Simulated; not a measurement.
All numbers below come from DFT PBE, scalar-relativistic, plane waves, PAW. All cells share a 420 eV cutoff and Γ-centred k meshes spaced at most about 0.3 Å⁻¹ (about 0.25 or finer for metals, 2π included). No spin polarisation.

Temperature and zero-point effects are left out.

Two relaxed structures of Hf2SeS3:

A.

```cif
data_structure
_symmetry_space_group_name_H-M 'P-3m1'
_symmetry_Int_Tables_number 164
_cell_length_a 4.4768
_cell_length_b 4.4768
_cell_length_c 6.7801
_cell_angle_alpha 90.000
_cell_angle_beta 90.000
_cell_angle_gamma 120.000
_cell_volume 117.68
loop_
_atom_site_label
_atom_site_type_symbol
_atom_site_symmetry_multiplicity
_atom_site_Wyckoff_symbol
_atom_site_fract_x
_atom_site_fract_y
_atom_site_fract_z
_atom_site_occupancy
Hf1 Hf 2 d 0.66667 0.33333 0.69019 1
Se1 Se 1 a 0.00000 0.00000 0.00000 1
S1 S 1 b 0.00000 0.00000 0.50000 1
S2 S 2 d 0.66667 0.33333 0.30972 1
```

B.

```cif
data_structure
_symmetry_space_group_name_H-M 'P6/mmm'
_symmetry_Int_Tables_number 191
_cell_length_a 6.5969
_cell_length_b 6.5969
_cell_length_c 3.3635
_cell_angle_alpha 90.000
_cell_angle_beta 90.000
_cell_angle_gamma 120.000
_cell_volume 126.77
loop_
_atom_site_label
_atom_site_type_symbol
_atom_site_symmetry_multiplicity
_atom_site_Wyckoff_symbol
_atom_site_fract_x
_atom_site_fract_y
_atom_site_fract_z
_atom_site_occupancy
Hf1 Hf 2 c 0.33333 0.66667 0.00000 1
Se1 Se 1 a 0.00000 0.00000 0.00000 1
S1 S 3 g 0.50000 0.00000 0.50000 1
```

Question: Which form is favoured at zero pressure, and by what margin per atom?

Answer: B is lower, by 17 meV/atom. A has space group P-3m1 (No. 164), 19.6 Å³/atom and no gap on its mesh; B has space group P6/mmm (No. 191), 21.1 Å³/atom and no gap. Counting S or Se atoms around Hf (for each partner element, those within 1.25 times its shortest distance or 1.15 times the sum of covalent radii, where it is the nearest in units of that sum or under 1.3; a plus sign parts groups by distance over the sum of covalent radii), A has Hf 10 and B has Hf 6+3. The lower one is the more open, so pressure narrows the difference. In A, Hf is surrounded by 4 S at 2.58 Å, 3 S at 2.89 Å and 3 Se at 3.33 Å; Se has 8 S at 3.33–3.39 Å and 6 Hf at 3.33 Å; around S on a site of symmetry -3m lie 6 Hf at 2.89 Å, 6 S at 2.89 Å and 2 Se at 3.39 Å; 1 more site not described. In B, around Hf lie 6 S at 2.54 Å, 2 Hf at 3.36 Å, 3 Hf at 3.81 Å and 3 Se at 3.81 Å; around Se lie 2 Se at 3.36 Å, 12 S at 3.70 Å and 6 Hf at 3.81 Å; around S lie 4 Hf at 2.54 Å, 6 S at 3.30–3.36 Å and 4 Se at 3.70 Å. Both come from invented guesses. The lowest form computed isn't among them: it has space group P-4m2 (No. 115), 24.0 Å³/atom and lies 106 meV/atom below the best shown.

For metals, differences of a few meV/atom aren't resolved. Spin–orbit coupling, which can matter for Hf, is left out. The zero gap of P-3m1 may come from the functional, which often closes small gaps. Cells relaxed within their symmetry can be saddle points. Some candidate types were left out of the draw beforehand, so a known form may be missing.
